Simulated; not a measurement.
The elements of this relaxed trial crystal are hidden behind letters.

```
lattice vectors (Å)
   2.0805   -3.7116    0.0000
   2.0805    3.7116    0.0000
  -1.0732    0.0000    6.6097
fractional positions
X 0.2976 0.5814 0.0723
X 0.5814 0.2976 0.5723
Z 0.6774 0.3421 0.9494
Z 0.3421 0.6774 0.4494
Q 0.3655 0.2274 0.8630
Q 0.7666 0.5807 0.0943
Q 0.6976 0.0874 0.0083
Q 0.4850 0.9088 0.3335
Q 0.9088 0.4850 0.8335
Q 0.0874 0.6976 0.5083
Q 0.2274 0.3655 0.3630
Q 0.5807 0.7666 0.5943
```

Theory: DFT PBE, scalar-relativistic, plane waves, PAW. The final run on the 12-atom cell used 420 eV, a Γ-centred 6×6×4 mesh, 0.02 eV smearing and no spin polarisation.

```
Space group                               : Cc (No. 9)
Conventional cell                         : a = 4.161 Å, b = 7.423 Å, c = 6.696 Å, β = 99.2°
Volume per atom                           : 8.51 Å³
Density                                   : 0.71 g/cm³
Formation energy                          : −0.326 eV/atom
Gap on the 6×6×4 mesh of the 12-atom cell : 6.60 eV
```

Energies are uncorrected and count from the elements' standard states at the same level.

Question: X is an s-block element of period 2, Z is a p-block element of period 2 and Q is an s-block element of period 1. Which elements are they?

Answer: X = Li, Z = B, Q = H, so the formula is LiBH4. Density times volume gives a mean mass of 0.71 × 8.51/1.6605 = 3.6 u per atom, and this set has 3.6 u. Among the elements that the hints allow, noble gases aside, only these give it. Li has 8 H at 1.97–2.28 Å, 1 B at 2.32 Å and 2 B at 2.47–2.50 Å; around B lie 4 H at 1.22–1.23 Å, 1 Li at 2.32 Å and 2 Li at 2.47–2.50 Å; around H on its first site lie 1 B at 1.22 Å, 3 H at 2.01–2.03 Å and 2 Li at 2.12–2.19 Å; 3 more sites not described.

Kohn–Sham gaps at this level usually fall short of measured ones. This cell was reached by moving the atoms of another relaxed cell at random and relaxing again, last within the group found; it had no such test of its own.

Wall time of the runs with 12 atoms in the input, where recorded: PBE single point, 8.9 s; PBE cell relaxation, 84 s. They ran on one thread of Arm Neoverse V1. Launch command: `dft run input.yaml --threads 1 --pin off --max-ram 2560MiB --backend cpu --events-out ev --progress --plain --runs-dir out`. Each time covers all that its run computed. The hosts were shared with other jobs. The program was a development build.
